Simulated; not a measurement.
This log comes from an electronic-structure code, run on an ordered 8-atom cell of AlGaP2 on the zincblende lattice (P-4m2). Cell and atoms come from a relaxation with r2SCAN.

Structure:
```cif
data_structure
_symmetry_space_group_name_H-M 'P 1'
_symmetry_Int_Tables_number 1
_cell_length_a 3.8673
_cell_length_b 3.8673
_cell_length_c 10.9182
_cell_angle_alpha 90.000
_cell_angle_beta 90.000
_cell_angle_gamma 90.000
_cell_volume 163.30
loop_
_atom_site_label
_atom_site_type_symbol
_atom_site_fract_x
_atom_site_fract_y
_atom_site_fract_z
_atom_site_occupancy
Al1 Al 0.50000 0.00000 0.87445 1
P1 P 0.50000 0.50000 0.00000 1
Al2 Al 0.00000 0.50000 0.12555 1
P2 P 0.00000 0.00000 0.25057 1
Ga1 Ga 0.50000 0.00000 0.37558 1
P3 P 0.50000 0.50000 0.50000 1
Ga2 Ga 0.00000 0.50000 0.62442 1
P4 P 0.00000 0.00000 0.74943 1
```

Output, abridged:
```
Pseudopotential: Al, paw, valence charge 3, recommended cutoff 500 eV (meta_gga)
Pseudopotential: P, paw, valence charge 5, recommended cutoff 500 eV (meta_gga)
Pseudopotential: Ga, paw, valence charge 13, recommended cutoff 500 eV (meta_gga)
Functional definition: r2SCAN
Crystal: 8 atoms, lattice volume = 163.296 Å³
Basis set: ecut = 500 eV, 4115 PW (Γ)
Bands: 34, of which v1, the nominal top of the filled ones, is band 26 counted from 1 (25 counted from 0)
Symmetry: 8 space group operations
k-points: 32 of 72 (irreducible under 2 space group operations, time reversal used)
SCF 1 converged in 10 iterations: F = -11703.073469 eV  dr2 = 1.00e-11
SCF 1 converged in 5 iterations: F = -11702.935192 eV  dr2 = 1.21e-8
SCF converged after 10 iterations
Free energy (F): -11703.073469 eV
Fermi energy:    5.834186 eV
--- Band table (eV; the first three rows and the last of 32) ---
  k-point 0: bands = […, 4.2737, 4.2929, 4.2929, 5.8300, 5.8342, 5.8342, 7.7220, 8.1824, 8.4371, 8.7551, …]
  k-point 1: bands = […, 4.2880, 4.7874, 5.1037, 5.1037, 5.3965, 5.3965, 7.7965, 8.1255, 8.7173, 8.7732, …]
  k-point 2: bands = […, 4.2365, 4.3957, 4.4156, 4.4947, 5.2568, 5.7475, 8.1485, 9.0899, 9.2085, 9.7666, …]
  k-point 31: bands = […, 2.8780, 2.8780, 2.8838, 2.9340, 2.9835, 3.0203, 8.5503, 8.8261, 8.8988, 9.1603, …]
--- Dielectric response (ions clamped): 3 representative field directions + reference, inside a basis on a mesh of 400 k-points ---
  ε∞ (high-frequency dielectric tensor):
        8.310675     0.000000     0.000000
        0.000000     8.310675     0.000000
        0.000000     0.000000     8.242770
  Born effective charges Z* (e; rows j = field, columns β = displacement):
    site 0:
         2.20232    0.00000    0.00000
         0.00000    2.15397    0.00000
         0.00000    0.00000    2.41118
    site 1:
        -2.28474    0.00000    0.00000
         0.00000   -2.28474    0.00000
         0.00000    0.00000   -2.49978
    site 2:
         2.15397    0.00000    0.00000
         0.00000    2.20232    0.00000
         0.00000    0.00000    2.41118
    site 3:
        -2.20328    0.00000    0.00000
         0.00000   -2.19230    0.00000
         0.00000    0.00000   -2.22225
    site 4:
         2.19837    0.00000    0.00000
         0.00000    2.22437    0.00000
         0.00000    0.00000    2.00586
    site 5:
        -2.09871    0.00000    0.00000
         0.00000   -2.09871    0.00000
         0.00000    0.00000   -1.88981
    site 6:
         2.22437    0.00000    0.00000
         0.00000    2.19837    0.00000
         0.00000    0.00000    2.00586
    site 7:
        -2.19230    0.00000    0.00000
         0.00000   -2.20328    0.00000
         0.00000    0.00000   -2.22225
  ε∞ is read to err by 5.1e-2, Z* by 2.8e-2 e
```

Question: Which of these blocks stood in the input: relax, gw, phonons, dielectric, magnetization (spin_orbit)?

Answer: dielectric. A response with clamped ions alone is the dielectric block.

Question: Which k mesh was typed?

Answer: 6×6×2, Γ-centred. This is one of several that fit.

Question: How were the bands filled?

Answer: Fixed occupations.

Wall time 62 s on 1 × NVIDIA H100 80GB HBM3 with 2 threads of AMD EPYC 7R13 Processor (Zen 3), on a shared host, load about 0.8 per core; peak host memory 3.1 GiB.

(Calculated; spin-unpolarised; the phase may be known or hypothetical.)

For a response run the program warns that the ground state's bands aren't all converged, so ε∞ carries an extra error.
